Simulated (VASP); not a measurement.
# GePd: relaxation of cell and atoms with PBE

The system is GePd.

```
Ge Pd
1.0
     3.17714    0.00000    0.00000
     0.00000    3.17714    0.00000
     0.00000    0.00000    3.17714
Ge Pd
1 1
Direct
  0.50000 0.50000 0.50000
  0.00000 0.00000 0.00000
```

The cell was built by a generator and needn't be a form met in nature.

| Property | Result |
| --- | --- |
| Program | VASP 6.6.1 |
| Task | relaxation of cell and atoms |
| Functional | PBE |
| Potentials or basis | VASP PAW PBE potentials, release 64 (Ge_d, Pd) |
| Cutoff | 520 eV |
| k mesh | 6 × 6 × 6 |
| Occupations | gaussian, width 0.15 eV |
| Spin | no spin polarisation |
| Further INCAR settings | PREC = Normal; ALGO = Fast; EDIFF = 0.0001; IBRION = 2; EDIFFG = -0.08; NSW = 24; ISIF = 3 |

```
Pressure after relaxing : -0.5 GPa
Band gap on the k mesh  : none (metal or under the smearing width)
```

Final structure:
```xyz
2
Lattice="3.1771 0.0000 0.0000 0.0000 3.1771 0.0000 0.0000 0.0000 3.1771" Properties=species:S:1:pos:R:3 pbc="T T T"
Ge    1.5886    1.5886    1.5886
Pd    0.0000    0.0000    0.0000
```

Levels at points of the mesh, in eV from the Fermi level:
| k point | band 9 | band 10 | band 11 | band 12 | band 13 | band 14 | band 15 | band 16 |
| --- | --- | --- | --- | --- | --- | --- | --- | --- |
| (0.00, 0.00, 0.00) | -2.31 | -2.31 | -2.31 | 2.25 | 2.25 | 2.25 | 6.25 | 9.35 |
| (0.50, 0.00, 0.00) | -3.49 | -3.49 | -2.24 | -1.10 | 6.28 | 6.28 | 8.04 | 8.48 |
| (0.50, 0.50, 0.00) | -3.58 | -2.93 | -2.93 | -1.56 | -0.49 | 2.29 | 5.40 | 11.80 |
| (0.50, 0.50, 0.50) | -5.15 | -1.51 | -1.51 | 3.07 | 3.07 | 3.07 | 3.19 | 3.19 |

It used 5 s of CPU time on 1 thread of Intel(R) Xeon(R) Platinum 8559C (Emerald Rapids) (shared host), which was overloaded at the time.

Caveat: the relaxation stopped at its first step, so nothing moved.
